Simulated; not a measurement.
**TiTe, a known structure type with other elements, at an estimated volume**

```yaml
crystal:
  lattice:
    - [0.00000, 3.31665, 3.31665]
    - [3.31665, 0.00000, 3.31665]
    - [3.31665, 3.31665, 0.00000]
  atoms:
    - { symbol: Ti, position: [0.00000, 0.00000, 0.00000] }
    - { symbol: Te, position: [0.25000, 0.25000, 0.25000] }
```

Single point with PBE, with U_eff = 4.65 eV on Ti d (all-electron-ortho-atomic projectors), collinear spin. Cutoff 420 eV, PAW datasets, 6×6×6 Γ-centred k mesh, fermi-dirac filling (width 0.01 eV).

Magnetic state (reached from a saved solution, and it need not be the lowest): Ti1 up.

(1) Which element gives electrons and which takes them?

(2) Metal or insulator? Give the gap.

(3) Give the spin moments.

(4) Describe some of the short contacts.

Origin: a known structure type with other elements, at an estimated volume, so it need not be a known compound. Caveats: no spin-orbit coupling, which can shift this gap by tenths of an eV.

Results:

(1) Bader charges in e: Ti +1.30, Te -1.30. In the mean Ti gives up most and Te takes most.

(2) The gap is 2.50 eV, indirect or between spins (the least direct gap found is 2.90 eV).

(3) Ti1 +1.88 μB of spin moment in Bader basins; net size 2.00 μB a cell.

(4) Ti–Te at 2.87 Å: least valence density 0.23 e/Å³ and ELF 0.10 there. These are pseudo-fields; inside the PAW spheres they differ from the all-electron ones.

The run behind this (2 atoms in its input) took 37 s of wall time on one thread (processor not recorded). The program was a development build.
